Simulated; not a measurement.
Computed with DFT PBE, scalar-relativistic, plane waves, PAW. The screen uses 420 eV, coarse Γ-centred meshes (up to 0.6 Å⁻¹ on the start cell), Gaussian smearing of 0.2 eV, tolerances of 0.08 eV/Å and 0.8 GPa and 16 steps at most, with the symmetry of each start kept. No spin polarisation. Energies are free energies per atom, good to about 0.1 eV/atom between metallic cells, end volumes are rough, and groups of ends are read at 0.1 Å.

Two unrelaxed guesses for Si7N:

A.

Space group P-6m2 (No. 187). a = 6.052 Å, b = 6.052 Å, c = 4.903 Å, α = 90.00°, β = 90.00°, γ = 120.00°
| atom | site | symmetry | x | y | z |
| --- | --- | --- | --- | --- | --- |
| Si | 3k | mm2 | 0.1666 | 0.3332 | 0.5000 |
| Si | 3j | mm2 | 0.8321 | 0.1679 | 0.0000 |
| Si | 1c | -6m2 | 0.3333 | 0.6667 | 0.0000 |
| N | 1f | -6m2 | 0.6667 | 0.3333 | 0.5000 |

B.

Space group R-3m:H (No. 166). a = 7.450 Å, b = 7.450 Å, c = 18.200 Å, α = 90.00°, β = 90.00°, γ = 120.00°
| atom | site | symmetry | x | y | z |
| --- | --- | --- | --- | --- | --- |
| Si | 6c | 3m | 0.3333 | 0.6667 | 0.1042 |
| Si | 18h | .m | 0.1667 | 0.8333 | 0.2708 |
| Si | 18h | .m | 0.5000 | 0.0000 | 0.4375 |
| N | 6c | 3m | 0.3333 | 0.6667 | 0.7547 |

Task: Which is lower as given, and which after relaxing?

Result: As given, B is lower by 1.00 eV/atom. Relaxed, B is lower by 0.72 eV/atom, so the order holds. A goes from P-6m2 at 19.4 Å³/atom to P-6m2 at 13.8 Å³/atom and gains 0.55 eV/atom. B goes from R-3m at 18.2 Å³/atom to R-3m at 18.2 Å³/atom and gains 0.26 eV/atom. The closest pair in A goes from Si–N and Si–Si at 3.00 Å to Si–Si at 2.41 Å. The closest pair in B goes from Si–N at 2.17 Å to Si–N at 1.84 Å. At the end: counting Si atoms around N (those within 1.25 times the shortest such distance or 1.15 times the sum of covalent radii; a plus sign parts nearer from farther groups; the shortest distance is added where it is long for a bond), A has N 6+6 from 2.4 Å and B has N 3. A holds Si–Si units of three or more atoms (shortest 2.41 Å); B holds Si–Si bonds in all directions (shortest 2.28 Å).

Timing: of two of the runs behind this (PBE cell relaxation; inputs of 8 to 16 atoms), the shorter took 6.3 s of wall time and the longer 12 s, on one thread of AMD EPYC 9R45 (Zen 5). Launch command: `dft run input.yaml --threads 1 --pin off --max-ram 2560MiB --backend cpu --events-out ev --progress --plain --runs-dir out`. The hosts were shared with other jobs. The program was a development build.
